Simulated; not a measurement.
Theory: DFT PBE+D3(BJ), scalar-relativistic, plane waves, PAW. All cells share a 420 eV cutoff and Γ-centred k meshes spaced at most about 0.3 Å⁻¹ (about 0.25 or finer for metals, 2π included). No spin polarisation in the final relaxations.

Temperature and zero-point effects are left out. All come from trial cells, and lower structures may exist.

Question: Order these relaxed structures of H2SeBr by energy, lowest first, with the energy over the lowest of them.
1.

```
H Se Br
1.0
     3.50306    0.00000    0.00000
     0.00000    3.50306    0.00000
     0.00000    0.00000    4.64888
H Se Br
2 1 1
Direct
  0.50000 0.00000 0.00000
  0.00000 0.50000 0.00000
  0.00000 0.00000 0.00000
  0.50000 0.50000 0.50000
```

2.

```
H Se Br
1.0
     3.55509    0.00000    0.00000
    -1.77755    3.07880    0.00000
     0.00000    0.00000    5.31670
H Se Br
2 1 1
Cartesian
  0.0000 2.0525 0.0000
  1.7775 1.0263 0.0000
  0.0000 0.0000 0.0000
  0.0000 0.0000 2.6583
```

3.

```
H Se Br
1.0
     2.96267    0.00000    0.00000
     0.00000    2.96267    0.00000
     0.00000    0.00000    6.90965
H Se Br
2 1 1
Direct
  0.00000 0.00000 0.50000
  0.50000 0.50000 0.00000
  0.50000 0.50000 0.50000
  0.00000 0.00000 0.00000
```

4.

```
H Se Br
1.0
     1.58582    0.91557    6.87463
    -1.58582    0.91557    6.87463
     0.00000   -1.83115    6.87463
H Se Br
2 1 1
Cartesian
  0.0000 0.0000 4.0707
  0.0000 0.0000 16.5532
  0.0000 0.0000 10.3120
  0.0000 0.0000 0.0000
```

Answer: 1 (0 meV/atom), 2 (141 meV/atom), 4 (167 meV/atom), 3 (311 meV/atom). Forms: 1 P4/mmm; 2 P6/mmm; 4 R-3m; 3 P4/mmm. Even the lowest lies +0.38 eV/atom against the elements.

In P4/mmm at 14.3 Å³/atom, P6/mmm, R-3m, P4/mmm at 15.2 Å³/atom an odd number of electrons in the primitive cell allows no gap without spin; a larger cell or a magnetic state could open one. With hydrogen, zero-point motion can shift such differences by 10 meV/atom or more. A magnetic state wasn't ruled out in cells without spin, among them P4/mmm at 14.3 Å³/atom, P6/mmm, R-3m, P4/mmm at 15.2 Å³/atom. Cells relaxed within their symmetry can be saddle points. Some types were kept out of the candidates beforehand, so the set may lack a known form.

Run times: 4 of the runs behind this (PBE+D3(BJ) cell relaxation; inputs of 4 atoms) needed 36 s to 2.4 min of wall time each, on one thread of Intel Xeon at 2.7 GHz. Launch command: `dft run input.yaml --threads 1 --pin off --max-ram 2560MiB --backend cpu --events-out ev --progress --plain --runs-dir out`. The hosts were shared with other jobs. The program was a development build.
